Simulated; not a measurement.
Molecular dynamics on a 2×2×1 supercell (16 atoms) of Mg₂SO (ordering on wurtzite), relaxed with r2SCAN. Forces come from PBE: a Nosé-Hoover thermostat at fixed volume, 1000 K, steps of 1.5 fs. Computed, non-magnetic; the trajectory is short and the cell small, so nothing here is a converged average. The structure comes from a prototype and may be hypothetical.

```yaml
crystal:
  lattice:
    - [7.2543416898, 0.0, 0.0]
    - [-3.6271708449, 6.2824441911, 0.0]
    - [0.0, 0.0, 5.9229709337]
  atoms:
    - { symbol: O, position: [0.3333333333, 0.1666666667, -0.0001401527] }
    - { symbol: S, position: [0.1666666667, 0.3333333333, 0.4966184832] }
    - { symbol: Mg, position: [0.3333333333, 0.1666666667, 0.6701691248] }
    - { symbol: Mg, position: [0.1666666667, 0.3333333333, 0.0833525446] }
    - { symbol: O, position: [0.3333333333, 0.6666666667, -0.0001401527] }
    - { symbol: S, position: [0.1666666667, 0.8333333333, 0.4966184832] }
    - { symbol: Mg, position: [0.3333333333, 0.6666666667, 0.6701691248] }
    - { symbol: Mg, position: [0.1666666667, 0.8333333333, 0.0833525446] }
    - { symbol: O, position: [0.8333333333, 0.1666666667, -0.0001401527] }
    - { symbol: S, position: [0.6666666667, 0.3333333333, 0.4966184832] }
    - { symbol: Mg, position: [0.8333333333, 0.1666666667, 0.6701691248] }
    - { symbol: Mg, position: [0.6666666667, 0.3333333333, 0.0833525446] }
    - { symbol: O, position: [0.8333333333, 0.6666666667, -0.0001401527] }
    - { symbol: S, position: [0.6666666667, 0.8333333333, 0.4966184832] }
    - { symbol: Mg, position: [0.8333333333, 0.6666666667, 0.6701691248] }
    - { symbol: Mg, position: [0.6666666667, 0.8333333333, 0.0833525446] }
kpoints:
  mp_grid: { grid: [3, 3, 2] }
hamiltonian:
  xc: pbe
scf:
  occupations: { method: fermi_dirac, width: 0.086 }
md:
  ensemble: nvt_nose_hoover
  temperature: 1000
  timestep: 1.5
  n_steps: 40
  initial_velocities: maxwell_boltzmann
  seed: 2924
```

Run as `dft run input.yaml --threads 4 --pin off --max-ram 3686MiB --backend cpu --events-out ev --progress --plain --runs-dir out`.

Q: It ran on 4 threads of Arm Neoverse V1, on a shared host. About how long did it take, and how much host memory at the peak?

A: About 2.2 min, with a peak of 0.84 GiB.

```csv
step,t (fs),T (K),free energy F from step 0 (meV/atom),kinetic energy (meV/atom),largest force (eV/Å)
0,0,1000,0.0,121.2,0.12
1,1.5,988,1.5,119.7,0.39
2,3,956,5.4,115.8,0.66
3,4.5,907,11.3,109.9,0.93
4,6,843,19.1,102.1,1.18
5,7.5,768,28.3,93.0,1.41
6,9,685,38.3,83.1,1.61
7,10.5,600,48.7,72.7,1.76
8,12,517,58.9,62.6,1.86
9,13.5,438,68.5,53.1,1.90
10,15,368,77.0,44.6,1.98
11,16.5,310,84.2,37.5,2.04
12,18,263,89.8,31.9,2.08
13,19.5,231,93.9,28.0,2.09
14,21,211,96.3,25.6,2.07
15,22.5,205,97.1,24.8,2.02
16,24,210,96.5,25.5,1.98
17,25.5,226,94.7,27.4,1.98
18,27,250,91.9,30.3,1.96
19,28.5,281,88.2,34.1,1.92
20,30,317,84.0,38.5,1.85
21,31.5,357,79.4,43.2,1.76
22,33,398,74.7,48.2,1.66
23,34.5,439,70.0,53.2,1.54
24,36,478,65.4,58.0,1.43
25,37.5,516,61.3,62.5,1.36
26,39,550,57.5,66.7,1.31
27,40.5,580,54.3,70.3,1.28
28,42,606,51.6,73.4,1.24
29,43.5,627,49.6,76.0,1.21
30,45,642,48.3,77.8,1.35
31,46.5,652,47.7,79.0,1.48
32,48,656,47.8,79.5,1.60
33,49.5,654,48.6,79.3,1.69
34,51,648,50.0,78.5,1.76
35,52.5,636,52.0,77.1,1.80
36,54,621,54.4,75.2,1.82
37,55.5,603,57.3,73.0,2.02
38,57,583,60.3,70.6,2.22
39,58.5,562,63.4,68.1,2.39
40,60,542,66.4,65.7,2.52
```

The temperature starts at 1000 K, is lowest at step 15 (205 K, 22.5 fs) and ends at 542 K. The thermostat hasn't had time to restore it. The atoms start on their lattice sites with kinetic energy alone, so much of it first passes into potential energy. By the last step the atoms have moved 0.16 Å in the root mean square, the drift of the whole cell taken out, 0.25 Å at most.

Positions (Å) and forces (eV/Å) at step 40:
```
O    1.879   1.018   0.108    -0.547  -0.234  -0.525
S   -0.129   2.120   2.965     1.307   0.377   0.162
Mg   1.698   0.959   4.079     0.066   0.294  -0.866
Mg   0.064   1.948   0.461    -0.403   0.554   0.630
O    0.117   4.237   0.120    -0.795  -0.337  -0.700
S   -1.729   5.118   3.020     1.369   1.114  -0.731
Mg   0.173   4.294   4.088    -0.012  -0.756  -0.615
Mg  -1.750   5.242   0.539     0.004  -0.295   0.233
O    5.372   1.008  -0.001     0.307   0.587  -0.684
S    3.420   2.048   2.889    -0.106   0.600   0.330
Mg   5.295   1.220   3.872    -0.099  -1.563   0.580
Mg   3.642   2.157   0.462    -0.069  -0.088   0.179
O    3.597   4.165  -0.051     0.507   0.421   0.015
S    1.950   5.155   2.818    -0.928   1.315   0.500
Mg   3.731   4.322   3.903    -1.343  -1.845   1.072
Mg   1.753   5.303   0.429     0.741  -0.144   0.421
```
